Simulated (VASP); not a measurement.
**From VASP inputs to the unnamed code: AlAs (strained zincblende)**

INCAR

```
ISMEAR = 0
METAGGA = R2SCAN
NBANDS = 11
LASPH = .TRUE.
EDIFF = 1E-7
PREC = Accurate
SIGMA = 0.01
LCHARG = .FALSE.
ENCUT = 520
NSW = 0
ALGO = Normal
IBRION = -1
NELM = 120
LREAL = .FALSE.
LWAVE = .FALSE.
ISIF = 2
```

KPOINTS

```
KPOINTS created by Atomic Simulation Environment
0
Gamma
8 8 8
0 0 0
```

KPOINTS_OPT

```
special points
7
Reciprocal
0.0000000000 0.0000000000 0.0000000000 1
-0.5000000000 -0.5000000000 0.0000000000 1
-0.3750000000 -0.3750000000 0.2500000000 1
-0.3750000000 0.0000000000 0.3750000000 1
0.0000000000 0.0000000000 0.5000000000 1
-0.5000000000 -0.2500000000 0.2500000000 1
0.0000000000 0.5000000000 0.5000000000 1
```

POSCAR

```
Al As
 1.0000000000000000
     0.0283892464000000    2.8389246378999999    2.8389246378999999
     2.8389246378999999    0.0283892464000000    2.8389246378999999
     2.8389246378999999    2.8389246378999999    0.0283892464000000
 Al  As
   1   1
Cartesian
  0.0041395093027424  0.0041395093027424  0.0041395093027424
  1.4224201212472576  1.4224201212472576  1.4224201212472574
```

VASP ran with the recommended PBE PAW datasets (8 valence electrons in the cell).

Write an unnamed-code input for this cell and level of theory.



```yaml
crystal:
  lattice:
    - [0.0283892464, 2.8389246379, 2.8389246379]
    - [2.8389246379, 0.0283892464, 2.8389246379]
    - [2.8389246379, 2.8389246379, 0.0283892464]
  atoms:
    - { symbol: Al, position: [0.0007254357, 0.0007254357, 0.0007254357] }
    - { symbol: As, position: [0.2492745643, 0.2492745643, 0.2492745643] }
kpoints:
  mp_grid: { grid: [8, 8, 8] }
  band_path:
    path:
      - [0.0, 0.0, 0.0]
      - [-0.5, -0.5, 0.0]
      - [-0.375, -0.375, 0.25]
      - [-0.375, 0.0, 0.375]
      - [0.0, 0.0, 0.5]
      - [-0.5, -0.25, 0.25]
      - [0.0, 0.5, 0.5]
    npoints: 1
hamiltonian:
  xc: r2scan
scf:
  occupations: { method: fixed }
  n_extra_bands: 4
output:
  forces: true
  stress: true
  eigenvalues: true
```

Other inputs would serve too.

```csv
,VASP,unnamed code
gap between bands v and c,1.73 eV,1.74 eV
least direct gap,2.70 eV,2.70 eV
pressure,1.2 GPa,1.2 GPa
```

The two codes use different PAW datasets and cutoffs. VASP's cell holds 8 valence electrons and the unnamed code's 18. The unnamed code's stress includes a Pulay correction; VASP's doesn't.

Timing: the r2SCAN single point behind this (2 atoms in its input) took 2.7 min of wall time on one MPI rank of Intel Xeon Platinum 8488C. Launch command: `mpirun -np 1 vasp_std`. The host was shared with other jobs.
